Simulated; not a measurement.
# Hf (diamond type): a single-point run

The task is a single-point run on Hf (diamond type). The structure is shown as the input types it.

Program: an electronic-structure code. Level of theory: DFT, LDA, all-electron PAW with datasets made for the crystal, scalar-relativistic. These are calculated values, not measurements.

1 further run of the same task is left out (it didn't finish). Runs told in other sessions of the task aren't counted.

## 1. The structure to begin with

Symmetry: Fd-3m, No. 227, cubic system. The conventional cell has a = 4.769 Å, b = 4.769 Å, c = 4.769 Å, α = 90.00°, β = 90.00°, γ = 90.00°. Hf (site symmetry -43m) has 4 Hf at 2.06 Å in its first shell of neighbours.

Structure file:

```cif
data_structure
_symmetry_space_group_name_H-M 'P 1'
_symmetry_Int_Tables_number 1
_cell_length_a 3.3720
_cell_length_b 3.3720
_cell_length_c 3.3720
_cell_angle_alpha 60.000
_cell_angle_beta 60.000
_cell_angle_gamma 60.000
_cell_volume 27.11
loop_
_atom_site_label
_atom_site_type_symbol
_atom_site_fract_x
_atom_site_fract_y
_atom_site_fract_z
_atom_site_occupancy
Hf1 Hf 0.87500 0.87500 0.87500 1
Hf2 Hf 0.12500 0.12500 0.12500 1
```

## 2. The calculation

Input file input.yaml:

```yaml
crystal:
  lattice:
    - [0.0, 2.3843657169, 2.3843657169]
    - [2.3843657169, 0.0, 2.3843657169]
    - [2.3843657169, 2.3843657169, 0.0]
  atoms:
    - { symbol: Hf, position: [-0.125, -0.125, -0.125] }
    - { symbol: Hf, position: [0.125, 0.125, 0.125] }
kpoints:
  mp_grid: { grid: [11, 11, 11] }
scf:
  occupations: { method: fermi_dirac, width: 0.05 }
  max_iter: 80
hamiltonian:
  xc: lda
  pseudopotentials: { kind: all_electron, datasets: crystal }
output:
  forces: true
  stress: true
  eigenvalues: true
magnetization:
  spin_polarized: true
  initial_magnetization: 1
```

Command:

```console
> dft run input.yaml --threads 1 --pin off --max-ram 2048MiB --backend cpu --events-out ev --progress --plain --runs-dir out
```

Q: Will this input give a usable result? If not, why, and what should change?

This run ends as converged, with warnings (crystal datasets made, seeded moment not kept). It gives a pressure of 185 GPa, which is large; a structure far from rest gives such values too, whatever the setting.

In the input, magnetization.spin_polarized is true; magnetization.initial_magnetization is 1. A typed moment is only a start; here the run ends at the energy of the run without it (within 1 meV an atom), so the result stands.

No remedy is needed.

Of two timed runs behind this (inputs of 2 atoms), the shorter needed 25 s of wall time and the longer 66 s, on one thread of Arm Neoverse V1. The hosts were shared, so the times are rough. The program was a development build.
